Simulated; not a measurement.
Theory: DFT PBE, scalar-relativistic, plane waves, PAW, and for the lanthanide a 4f-in-core norm-conserving potential. All cells share a 660 eV cutoff and Γ-centred k meshes spaced at most about 0.3 Å⁻¹ (2π included). No spin polarisation.

These are static total energies at zero pressure.

Question: Order these relaxed structures of PrInBr4 by energy, lowest first, with the energy over the lowest of them.
A.

Space group R-3m:H (No. 166). a = 5.325 Å, b = 5.325 Å, c = 26.259 Å, α = 90.00°, β = 90.00°, γ = 120.00°
```
atom  site  symmetry       x       y       z
  Pr    3b       -3m  0.3333  0.6667  0.1667
  In    3a       -3m  0.0000  0.0000  0.0000
  Br    6c        3m  0.3333  0.6667  0.0554
  Br    6c        3m  0.6667  0.3333  0.1941
```

B.

Space group Cmmm (No. 65). a = 10.423 Å, b = 10.926 Å, c = 4.519 Å, α = 90.00°, β = 90.00°, γ = 90.00°
| atom | site | symmetry | x | y | z |
| --- | --- | --- | --- | --- | --- |
| Pr | 2c | mmm | 0.5000 | 0.0000 | 0.5000 |
| In | 2a | mmm | 0.0000 | 0.0000 | 0.0000 |
| Br | 4h | 2mm | 0.2234 | 0.0000 | 0.5000 |
| Br | 4i | m2m | 0.5000 | 0.8215 | 0.0000 |

Answer: B (0 meV/atom), A (12 meV/atom). Counting Br atoms around In and Pr (those within 1.25 times the shortest such distance or 1.15 times the sum of covalent radii, 1.27 where that leaves under three; the shortest distance is added where it exceeds 1.18 times the sum of covalent radii): B has Pr 6, In 6 from 3.2 Å; A has Pr 8, In 8 from 3.4 Å. Both come from invented guesses.

Cells relaxed within their symmetry can be saddle points. Some structure types and database cells were kept out of the candidates from the start, so a known form may be missing.

The lanthanide is trivalent by construction, without f bands, f moments or other valences.
